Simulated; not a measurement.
Method: DFT PBE, scalar-relativistic, plane waves, PAW. All cells share a 420 eV cutoff and Γ-centred k meshes spaced at most about 0.3 Å⁻¹ (about 0.25 or finer for metals, 2π included). No spin polarisation.

Each guess is relaxed in cell and atoms at zero pressure, on a coarse mesh first where it starts far from rest and then on a converged one. The steps can't lower the symmetry of the start, but it can rise. Energies are static (0 K, no zero-point motion).

Two unrelaxed guesses for Si₅O₂:

A.

```
Si O
1.0
    -3.11289    3.11289    2.64746
     3.11289   -3.11289    2.64746
     3.11289    3.11289   -2.64746
Si O
5 2
Cartesian
  1.1095 4.1809 0.0000
  2.0034 -1.0680 2.6475
  1.0679 2.0034 2.6475
  2.0450 1.1095 0.0000
  0.0000 0.0000 0.0000
  3.1129 0.0000 1.3237
  0.0000 3.1129 1.3237
```

B.

```
Si O
1.0
     5.08741    0.00000    0.00000
     0.00000    5.08741    0.00000
     0.00000    0.00000    4.37394
Si O
5 2
Direct
  0.00000 0.50000 0.50000
  0.50000 0.00000 0.50000
  0.00000 0.50000 0.00000
  0.50000 0.00000 0.00000
  0.00000 0.00000 0.00000
  0.00000 0.00000 0.50000
  0.50000 0.50000 0.00000
```

Question: Do they relax into the same structure? If not, which is lower?

Answer: No. A ends lower, by 0.40 eV/atom. A: I4/m at 14.7 Å³/atom → I4/m at 12.3 Å³/atom; B: P4/mmm at 16.2 Å³/atom → P4/mmm at 14.1 Å³/atom. Counting Si atoms around O (those within 1.25 times the shortest such distance or 1.15 times the sum of covalent radii; the shortest distance is added where it is long for a bond; a slash parts the counts of unlike sites), the end of A has O 4 and the end of B has O 4 from 2.2 Å/4+2 from 2.2 Å. The end of B holds Si–Si bonds in all directions (shortest 2.24 Å); in the end of A the shortest Si–Si distance is 2.58 Å, near bonding range too. End of A. Conventional cell: a = 5.950 Å, c = 4.852 Å. Si on a site of symmetry m has 2 O at 1.95 Å and 3 Si at 2.58 Å; around Si on a site of symmetry 4/m lie 4 Si at 2.58 Å; O is surrounded by 4 Si at 1.95 Å. End of B. Conventional cell: a = 4.485 Å, c = 4.899 Å. Around Si on a site of symmetry mmm lie 2 O at 2.24 Å and 2 Si at 2.45 Å; Si on a second site of symmetry mmm is surrounded by 2 O at 2.24 Å, 2 Si at 2.24 Å and 2 Si at 2.45 Å; O on its first site has 4 Si at 2.24 Å and 2 Si at 2.45 Å; 2 more sites not described.

Ends held by symmetry can be saddle points.
